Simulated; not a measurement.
input.yaml

```yaml
crystal:
  lattice:
    - [2.667493565, 0.0, 0.0]
    - [-1.3337467825, 2.3101171917, 0.0]
    - [0.0, 0.0, 8.5519332263]
  atoms:
    - { symbol: Os, position: [0.0, 1.0, 0.0] }
    - { symbol: Os, position: [1.0, 1.0, 0.5] }
    - { symbol: Os, position: [0.3333333333, 0.6666666667, 0.25] }
    - { symbol: Os, position: [0.6666666667, 0.3333333333, 0.75] }
hamiltonian:
  xc: blyp
  pseudopotentials:
    kind: paw
    paw:
      Os: "pseudopotentials/Os.paw"
basis:
  ecutwfc: 420
  fft_grid_basis: typed
kpoints:
  mp_grid: { grid: [15, 15, 4], shift: [0, 0, 0] }
magnetization:
  spin_polarized: false
scf:
  occupations: { method: fermi_dirac, width: 0.1 }
  lower_state_search: "off"
output:
  stress: true
  write_density: true
  write_potential: true
  elf: true
  volumetric_format: npy
```

Output

```
Engine: dft, aarch64-unknown-linux-gnu
Pseudopotentials: kind: paw
Pseudopotential: Os, paw, valence charge 16, recommended cutoff 420 eV (normal) 
Functional definition: BLYP
  parameter beta = 0.0042
  parameter a = 0.04918
  parameter b = 0.132
  parameter c = 0.2533
  parameter d = 0.349
  exchange = b88_x(beta = beta)
  correlation = lyp_c(a = a, b = b, c = c, d = d)
Crystal: 4 atoms, lattice volume = 52.699 Å³
Basis set: ecut = 420 eV, 1055 PW (Γ), exchange–correlation on 36×36×120 points (8 copies of the dense FFT grid, shifted against one another)
Bands: 39, of which v1, the nominal top of the filled ones, is band 32 counted from 1 (31 counted from 0)
Symmetry: 24 space group operations
Space group: P63/mmc (ITA 194), of the structure as read, at distance tolerance 3.7e-5 Å
k-points: 81 of 900
Non-local potential: Os, projectors of the file, l = 0: 3, l = 1: 2, l = 2: 2, l = 3: 1
PAW form: soft (Blöchl's): semilocal exchange-correlation on the pseudo side does not see the compensation charge
PAW frozen core: Os, regenerated for the run's functional, and the local potential with it (the file was generated under x = pbe(κ = 0.804, μ = 0.2195149727645171), c = pbe(β = 0.06672455060314922))
PAW one-centre angular grid: Os, 590 points (default); XC on 64 Gauss nodes
Initial density: superposition of atomic densities (neutral atoms: chi_scale 0, normalization atom), corrected by the library's trained network
Initial wavefunctions: pseudopotential atomic-orbital guess
Functional: x = b88, c = lyp
SCF iter   1: F=—  HF=-45636.218282 eV  |F-HF|=—  |Δ(HF+E_count)|=         —  Δρ=1.55e-2  dr2=1.12e-1  ethr=1.77e-3  ⟨swp⟩=5.8  Hψ=11172  notcnv=0
SCF iter   2: F=—  HF=-45636.205167 eV  |F-HF|=—  |Δ(HF+E_count)|=   1.31e-2  Δρ=8.87e-3  dr2=3.53e-2  ethr=1.74e-4  ⟨swp⟩=1.1  Hψ=3848  notcnv=0
SCF iter   3: F=—  HF=-45636.199862 eV  |F-HF|=—  |Δ(HF+E_count)|=   5.30e-3  Δρ=1.12e-3  dr2=4.93e-4  ethr=5.52e-5  ⟨swp⟩=2.0  Hψ=4414  notcnv=0
SCF iter   4: F=—  HF=-45636.199873 eV  |F-HF|=—  |Δ(HF+E_count)|=   1.11e-5  Δρ=2.14e-4  dr2=1.53e-5  ethr=7.70e-7  ⟨swp⟩=2.0  Hψ=4274  notcnv=0
SCF iter   5: F=—  HF=-45636.199899 eV  |F-HF|=—  |Δ(HF+E_count)|=   2.59e-5  Δρ=3.60e-5  dr2=6.19e-7  ethr=2.39e-8  ⟨swp⟩=2.0  Hψ=4437  notcnv=0
SCF iter   6: F=-45636.199899 eV  HF=-45636.199899 eV  |F-HF|=1.02e-8  |Δ(HF+E_count)|=   1.88e-7  Δρ=6.13e-6  dr2=8.81e-9  ethr=1.56e-10  ⟨swp⟩=9.1  Hψ=19550  notcnv=0
SCF 1 converged in 6 iterations: F = -45636.199899 eV  dr2 = 8.81e-9
SCF converged after 6 iterations
Free energy (F): -45636.199899 eV
Harris-Foulkes:  -45636.199899 eV  (|F-HF|=1.02e-8)
Internal energy: -45636.099378 eV  (E = F + TS)
E sigma→0 (E₀):  -45636.149638 eV
Entropy (-TS):   -0.100521 eV (-25.130 meV/atom)
Fermi energy:    28.442300 eV
--- Per-component energies (eV) ---
  E_band       = -111.965041
  E_kinetic    = 2270.088979
  E_local      = -2908.546231  (includes V_loc(G=0)·N_el)
  E_nonlocal   = -6.638593
  E_hartree    = 1247.281208
  E_xc         = -1056.845905
  E_vxc        = -1122.902948  (∫ρ·V_xc dr)
  E_paw        = -36166.692004  (= ΣΔE_a)
  E_vpaw       = -838.530941  (= ΣTr[D̂ρ^β])
  E_aug_tail   = -0.000318  (compensation charges beyond the density's cutoff)
  E_ewald      = -9015.367434
  E_core_change = 0.620921  (= ΣΔE_core)
  E_smearing   = -0.100521  (= −TS)
  E_closure    = 0.000000  (closes the sum)
  Σ components = -45636.199899   (vs F -45636.199899, Δ=0.00e0)
--- Stress (GPa, compression-positive) ---
       57.382983       0.000000      -0.000000
        0.000000      57.382983       0.000000
       -0.000000       0.000000      62.013220
  P = ⅓ Tr σ = 58.9264 GPa (589.264 kbar)
--- Band table (eV; the first three rows and the last of 81) ---
  k-point 0: bands = ["-58.1930", "-58.1335", "-58.1062", "-58.0461", "-18.3551", "-17.7050", "-17.6643", "-17.2115", "-17.2115", "-17.1204", "-17.1204", "-17.1031", "-17.1031", "-17.0104", "-17.0104", "-16.9665", "17.1967", "19.6559", "19.6633", "20.1806", "24.5608", "24.5972", "24.8192", "24.8192", "24.8667", "24.8667", "25.2526", "25.5609", "25.5609", "25.7072", "25.7072", "27.4779", "27.4779", "28.4302", "28.4302", "28.6748", "29.4555", "29.4555", "30.8262"]
  k-point 1: bands = ["-58.1876", "-58.1506", "-58.0890", "-58.0515", "-18.3056", "-17.9470", "-17.4154", "-17.2040", "-17.2040", "-17.1509", "-17.1509", "-17.0723", "-17.0723", "-17.0230", "-17.0181", "-17.0181", "17.4023", "18.8228", "20.1543", "20.2126", "24.5389", "24.8906", "24.8906", "24.9491", "24.9491", "25.1290", "25.2868", "25.4306", "25.4306", "25.5634", "25.5634", "27.6707", "27.6707", "28.0168", "28.3530", "28.3530", "29.6405", "29.6405", "30.6224"]
  k-point 2: bands = ["-58.1725", "-58.1725", "-58.0668", "-58.0668", "-18.1633", "-18.1633", "-17.1827", "-17.1827", "-17.1827", "-17.1827", "-17.1822", "-17.1822", "-17.0400", "-17.0400", "-17.0400", "-17.0400", "17.9844", "17.9844", "20.2599", "20.2599", "24.8268", "24.8268", "25.0458", "25.0458", "25.0458", "25.0458", "25.3163", "25.3163", "25.3163", "25.3163", "26.6108", "26.6108", "28.0573", "28.0573", "28.0573", "28.0573", "30.1290", "30.1290", "30.1290"]
  k-point 80: bands = ["-58.0412", "-58.0412", "-58.0138", "-58.0138", "-18.0318", "-18.0318", "-17.9705", "-17.9705", "-17.7956", "-17.7956", "-17.7230", "-17.7230", "-17.3472", "-17.3472", "-17.3064", "-17.3064", "21.7469", "21.7469", "22.5216", "22.5216", "23.1100", "23.1100", "23.4448", "23.4448", "24.8008", "24.8008", "24.8298", "24.8298", "26.9638", "26.9638", "28.1070", "28.1070", "30.2053", "30.2053", "30.5933", "30.5933", "35.2405", "35.2405", "36.2752"]
```

The BLYP equation of state behind this (4 atoms in its input) needed 3.7 s (wall time) on 2 threads of Arm Neoverse V2. The host was shared, and the program was a development build.
